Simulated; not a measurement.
Trial structure of K2HgBr4, not yet relaxed:

```
CELL_PARAMETERS angstrom
-2.67300 2.67300 8.40483
2.67300 -2.67300 8.40483
2.67300 2.67300 -8.40483
ATOMIC_POSITIONS crystal
K 0.64375 0.64375 0.00000
K 0.35625 0.35625 0.00000
Hg 0.00000 0.00000 0.00000
Br 0.00000 0.50000 0.50000
Br 0.50000 0.00000 0.50000
Br 0.25000 0.75000 0.50000
Br 0.75000 0.25000 0.50000
```

Theory: DFT PBE, scalar-relativistic, plane waves, PAW. Plane waves to 420 eV, a k mesh through Γ of 4×4×4 on the computed 7-atom cell and Gaussian smearing (0.10 eV); no spin polarisation.

Energies over the elements count from the elements' standard structures at the same level, with no fitted energy shifts. The references include crystalline Br and crystalline Hg.

Q: How far from equilibrium is it?

A: The pressure is 2.5 GPa (the mean over three directions, positive in compression), the largest force is 0.10 eV/Å, and the energy is −1.00 eV/atom against the elements. The shortest distance is 2.67 Å.

Q: Is it a good guess?

A: A fair one: relaxing gains under 0.1 eV/atom (the start's value is from the coarse mesh, so the gain is rough) in 8 ionic steps and ends at −1.05 eV/atom on the finer mesh. The symmetry stays I4/mmm (No. 139). The volume per atom grows by 11.9 %, from 34.3 to 38.4 Å³. The shortest distance goes from 2.67 Å (Hg–Br) to 2.80 Å (Hg–Br). Conventional cell: a = 5.592 Å, c = 17.198 Å. Around K lie 4 Br at 3.26 Å and 4 Br at 3.83 Å; around Hg lie 4 Br at 2.80 Å; Br on a site of symmetry mmm has 2 Hg at 2.80 Å and 4 K at 3.83 Å; 1 more site not described.

The last run used a 10×10×10 mesh for its 7-atom cell and Gaussian smearing of 0.10 eV. These runs have no spin–orbit coupling, which can matter for Hg. The reference form of Br is held partly by dispersion forces, which this level lacks. The relaxation can't lower the symmetry of the start, and the grade says only how near the guess is to its own end. A structure relaxed within its symmetry needn't be a true minimum.

Wall times with 7 atoms in the input, where recorded: PBE single point, 5.1 s; PBE cell relaxation (2 runs), 90 s to 4.8 min each. They ran on one thread of Intel Xeon Platinum 8488C (Sapphire Rapids). Launch command: `dft run input.yaml --threads 1 --pin off --max-ram 2560MiB --backend cpu --events-out ev --progress --plain --runs-dir out`. The times give a sense of scale, and aren't a controlled comparison. The hosts were shared with other jobs. The program was a development build.
